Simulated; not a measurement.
Single points with r2SCAN, PAW, spin-restricted, at the geometries given.

**Question.** Which of them gave these results: no gap, pressure 14.8 GPa, largest force 0.00 eV/Å, largest positive Bader charge +0.00 e?
A.
Re (500 eV, 14×14×8 mesh on the cell that ran, as a rule the primitive one, fermi-dirac 0.1 eV)
```
Re
1.0
     1.37806    2.38687    0.00000
    -1.37806    2.38687    0.00000
     0.00000    0.00000    4.31909
Re
2
Direct
  0.33333 0.33333 0.25000
  0.66667 0.66667 0.75000
```
B.
NaMoS2 (500 eV, 10×10×10 mesh on the cell that ran, as a rule the primitive one, fermi-dirac 0.1 eV)
Space group R-3m:H (No. 166). a = 3.604 Å, b = 3.604 Å, c = 19.764 Å, α = 90.00°, β = 90.00°, γ = 120.00°
```csv
atom,site,symmetry,x,y,z
Na,3b,-3m,0.6667,0.3333,0.8333
Mo,3a,-3m,0.0000,0.0000,0.0000
S,6c,3m,0.3333,0.6667,0.9329
```
C.
SnO (500 eV, 10×10×7 mesh on the cell that ran, as a rule the primitive one, fermi-dirac 0.1 eV)
```
O Sn
1.0
     4.05743    0.00000    0.00000
    -2.02872    3.51384    0.00000
     0.00000    0.00000    4.92508
O Sn
2 2
Direct
  0.00000 0.00000 0.00000
  0.00000 0.00000 0.50000
  0.33333 0.66667 0.25000
  0.66667 0.33333 0.75000
```

**Answer.** A. The others gave NaMoS2: no gap, -1.2 GPa; SnO: no gap, -4.8 GPa.

Origins: NaMoS2, a known structure type with other elements, at an estimated volume; SnO, a known structure type with other elements, at an estimated volume; Re, a known structure type with other elements, at an estimated volume. Caveats for one or more cells: many states at the Fermi level without spin polarisation, so a magnetic state may lie lower.

Time and hardware: 3 timed runs behind this (inputs of 2 to 4 atoms) took 17 to 51 s of wall time each, on one thread of Intel Xeon Platinum 8488C (Sapphire Rapids), where recorded. Some hosts were shared with other jobs. The program was a development build.
